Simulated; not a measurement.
Method: DFT PBE, scalar-relativistic, plane waves, PAW. All cells share a 420 eV cutoff and Γ-centred k meshes spaced at most about 0.3 Å⁻¹ (about 0.25 or finer for metals, 2π included). No spin polarisation.

These are static total energies at zero pressure.

Two forms of TaGe₄ were relaxed alike.

A.

```yaml
crystal:
  lattice:
    - [4.78940, 0.00000, 0.00000]
    - [0.00000, 4.78940, 0.00000]
    - [0.00000, 0.00000, 4.78940]
  atoms:
    - { symbol: Ta, position: [0.50000, 0.50000, 0.50000] }
    - { symbol: Ge, position: [0.50000, 0.00000, 0.00000] }
    - { symbol: Ge, position: [0.00000, 0.50000, 0.00000] }
    - { symbol: Ge, position: [0.00000, 0.00000, 0.50000] }
    - { symbol: Ge, position: [0.00000, 0.00000, 0.00000] }
```

B.

```yaml
crystal:
  lattice:
    - [5.02749, 0.00000, 0.00000]
    - [0.00000, 5.02749, 0.00000]
    - [0.00000, 0.00000, 5.02749]
  atoms:
    - { symbol: Ta, position: [0.50000, 0.50000, 0.50000] }
    - { symbol: Ge, position: [0.00000, 0.00000, 0.00000] }
    - { symbol: Ge, position: [0.50000, 0.50000, 0.00000] }
    - { symbol: Ge, position: [0.50000, 0.00000, 0.50000] }
    - { symbol: Ge, position: [0.00000, 0.50000, 0.50000] }
```

Question: Which arrangement of the elements on these sites is preferred, and by what margin?

Answer: B is lower, by 0.66 eV/atom. The two share one framework of sites and differ in which element sits where. A has space group Pm-3m (No. 221), 22.0 Å³/atom and no gap on its mesh; B has space group Pm-3m (No. 221), 25.4 Å³/atom and no gap. Counting Ge atoms around Ta (those within 1.25 times the shortest such distance or 1.15 times the sum of covalent radii, 1.27 where that leaves under three; a plus sign parts nearer from farther groups), A has Ta 12+8 and B has Ta 6. A holds Ge–Ge bonds in all directions (shortest 2.39 Å); in B the shortest Ge–Ge distance is 3.55 Å. The lower one is the more open, so pressure narrows the difference. Even the lower one lies +0.64 eV/atom against the reference forms of the elements (uncorrected), so neither is stable at this level. Both come from invented guesses. The lowest form computed isn't among them: it has space group Immm (No. 71), 19.0 Å³/atom and lies 0.40 eV/atom below the best shown.

These runs have no spin–orbit coupling, which can matter for Ta.
